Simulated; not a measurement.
The elements of this relaxed trial crystal are hidden behind letters.

```
lattice vectors (Å)
   4.4794    0.0000    0.0000
  -2.2397    3.8793    0.0000
   0.0000    0.0000    2.7461
fractional positions
X 0.3333 0.6667 0.6650
X 0.6667 0.3333 0.3350
Z 0.0000 0.0000 0.0000
```

Method: DFT PBE, scalar-relativistic, plane waves, PAW. Settings of the last relaxation (3-atom cell): 420 eV, 12×12×14 k points, Gaussian smearing of 0.10 eV, no spin polarisation.

- Space group: P-3m1 (No. 164)
- Conventional cell: a = 4.479 Å, c = 2.746 Å
- Volume per atom: 15.91 Å³
- Density: 13.08 g/cm³
- Energy over the elements: 0.00 eV/atom
- Gap on the 12×12×14 mesh of the 3-atom cell: 0 eV (a metal)

Energies are uncorrected and count from the elements' standard states at the same level.

Task: X is a d-block element of period 5 and Z is a d-block element of period 6. Which elements are they?

Result: X = Mo, Z = W, so the formula is Mo2W. Density times volume gives a mean mass of 13.08 × 15.91/1.6605 = 125.3 u per atom, and this set has 125.2 u. Mo is surrounded by 5 Mo at 2.74–2.75 Å, 3 W at 2.74 Å, 3 W at 3.17 Å and 3 Mo at 3.17 Å; W is surrounded by 6 Mo at 2.74 Å, 2 W at 2.75 Å and 6 Mo at 3.17 Å. Other sets within the hints have nearly the same mass, so mass alone doesn't settle it; this one was computed.

Spin–orbit coupling, which can matter for W, is left out. Symmetry constrained the relaxation, so the result can be a saddle point.

Wall-clock times with 3 atoms in the input, where recorded: PBE single point, 17 s; PBE cell relaxation (2 runs), 21 s to 2.7 min each. They ran on one thread of Intel Xeon at 2.5 GHz (Skylake/Cascade Lake). Launch command: `dft run input.yaml --threads 1 --pin off --max-ram 2560MiB --backend cpu --events-out ev --progress --plain --runs-dir out`. Each time covers all that its run computed. The hosts were shared with other jobs. The program was a development build.
